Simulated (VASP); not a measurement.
A run of VASP 6.6.1:

File INCAR:

```
ALGO = Normal
DIPOL = 0.5 0.5 0.500
EDIFF = 1E-7
ENCUT = 520
GGA = PE
IDIPOL = 3
ISIF = 2
ISMEAR = 1
KPAR = 2
LASPH = True
LCHARG = True
LDIPOL = True
LREAL = False
LVACPOTAV = True
LVHAR = True
LWAVE = False
NELM = 80
PREC = Accurate
SIGMA = 0.1
```

Contents of KPOINTS:

```
k-points
0
Gamma
  13 13 1
```

File POSCAR:

```
W3C4                                    
1.0
    1.4613884900      2.5311991400      0.0000000000
   -2.9227769700      0.0000000000      0.0000000000
    0.0000000000      0.0000000000     34.5273575300
  C               W             
     4     3
Selective dynamics
Direct
     0.6666669999999968    0.3333330000000032    0.3760883799999988   F   F   F
     0.6666669999999968    0.3333330000000032    0.4518321979683189   T   T   T
     0.6666669999999968    0.3333330000000032    0.5325348192441620   T   T   T
     0.6666669999999968    0.3333330000000032    0.6081440255553133   T   T   T
     0.0000000000000000    0.0000000000000000    0.4078626433558291   T   T   T
     0.0000000000000000    0.0000000000000000    0.4921710716335111   T   T   T
     0.0000000000000000    1.0000000000000000    0.5764167017589784   T   T   T
```

Potentials or basis: VASP PAW PBE potentials, release 64 (C, W_sv).

Run with:

```sh
$ cat potpaw_PBE.64/C/POTCAR potpaw_PBE.64/W_sv/POTCAR > POTCAR
$ mpirun -np 2 vasp_std > vasp.out
```

Hardware: 2 MPI ranks on Intel(R) Xeon(R) 6975P-C (Granite Rapids), on a shared host.

Q: How long does it take, and how much memory?

A: Run time: 2.4 min on 2 MPI ranks on Intel(R) Xeon(R) 6975P-C (Granite Rapids), with other jobs on the host, peak memory 0.46 GiB a rank. Counts: scf iterations 32, k points 21.
